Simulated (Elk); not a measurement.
# A metal with nuclear charge 30.56 (Zn–Ga)

The nuclei carry fractional charges, and the cell as many electrons: an alchemical model of alloying.

Elk 11.2.3 (with local patches), all-electron APW+lo, PBEsol, scalar-relativistic bands, R·Kmax = 7.5, lmax = 8, energies extrapolated to zero smearing, Fermi–Dirac smearing of 0.082 eV, spheres of 2.48 bohr, meshes bcc 17×17×17, fcc 16×16×16, hcp 15×15×9; all structures at 16.27 Å³/atom, hcp at c/a = 1.62. For eight real non-magnetic metals such differences agreed with a second LAPW code within 2 meV/atom on the same meshes, but the meshes themselves leave up to 10 meV/atom. N(EF) comes from the interpolated density of states. The volume was set, not relaxed.

| structure | E − E(bcc, no spin) (meV/atom) | N(EF), interpolated DOS (states/eV/atom) |
| --- | --- | --- |
| bcc | 0.0 | ? |
| fcc | -56.8 | ? |
| hcp | -26.9 | 0.38 |

Fill in "N(EF), interpolated DOS (states/eV/atom)" for the row "fcc".

0.41.

Fill in "N(EF), interpolated DOS (states/eV/atom)" for the row "bcc".

0.36.

Timing: 3 timed runs behind this took 19 to 46 s of wall time each, on one thread of Arm Neoverse N1. Launch command: `OMP_NUM_THREADS=1 elk`. The hosts were shared, so the times are rough.
